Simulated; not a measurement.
Theory: DFT PBE, scalar-relativistic, plane waves, PAW. Settings: cutoff 420 eV, Γ-centred meshes spaced at most about 0.3 Å⁻¹, and about 0.25 Å⁻¹ or finer for metals (2π included), Gaussian smearing. No spin polarisation.

Each guess is relaxed in cell and atoms at zero pressure, on a coarse mesh first where it starts far from rest and then on a converged one. The steps can't lower the symmetry of the start, but it can rise. Energies are static (0 K, no zero-point motion).

Two unrelaxed guesses for SiPbS3:

A.

```yaml
crystal:
  lattice:
    - [1.89909, -4.44082, 0.00000]
    - [1.89909, 4.44082, 0.00000]
    - [0.00000, 0.00000, 7.67637]
  atoms:
    - { symbol: Si, position: [0.50000, 0.50000, 0.50000] }
    - { symbol: Pb, position: [0.00000, 0.00000, 0.00000] }
    - { symbol: S, position: [0.00000, 0.00000, 0.73350] }
    - { symbol: S, position: [0.00000, 0.00000, 0.26650] }
    - { symbol: S, position: [0.00000, 0.00000, 0.50000] }
```

B.

```yaml
crystal:
  lattice:
    - [3.25129, 1.87713, 2.66601]
    - [-3.25129, 1.87713, 2.66601]
    - [0.00000, -3.75426, 2.66601]
  atoms:
    - { symbol: Si, position: [0.98674, 0.98674, 0.98674] }
    - { symbol: Pb, position: [0.49695, 0.49695, 0.49695] }
    - { symbol: S, position: [0.96886, 0.47048, 0.47048] }
    - { symbol: S, position: [0.47048, 0.96886, 0.47048] }
    - { symbol: S, position: [0.47048, 0.47048, 0.96886] }
```

Task: Where do they end, and which end is lower?

Result: B ends lower, by 0.81 eV/atom. A: Cmmm at 25.9 Å³/atom → P4/mmm at 24.8 Å³/atom; B: R3m at 19.5 Å³/atom → R3m at 41.7 Å³/atom. Counting S atoms around Pb and Si (those within 1.25 times the shortest such distance or 1.15 times the sum of covalent radii; a plus sign parts nearer from farther groups), the end of A has Si 4, Pb 2 and the end of B has Si 3, Pb 3+3. The end of A holds S–S units of three or more atoms (shortest 2.23 Å); in the end of B the shortest S–S distance is 3.50 Å. End of A. Conventional cell: a = 3.517 Å, c = 10.031 Å. Around Si lie 4 S at 2.49 Å; Pb has 2 S at 2.78 Å and 4 Pb at 3.52 Å; S on a site of symmetry 4mm is surrounded by 1 S at 2.23 Å and 1 Pb at 2.78 Å; 1 more site not described. End of B. Conventional cell: a = 7.252 Å, c = 13.736 Å. Si has 3 S at 2.05 Å and 1 Pb at 3.19 Å; Pb has 3 S at 2.79 Å, 1 Si at 3.19 Å and 3 S at 3.47 Å; around S lie 1 Si at 2.05 Å, 1 Pb at 2.79 Å and 1 Pb at 3.47 Å.

Ends held by symmetry can be saddle points. Spin–orbit coupling, which can matter for Pb, is left out.
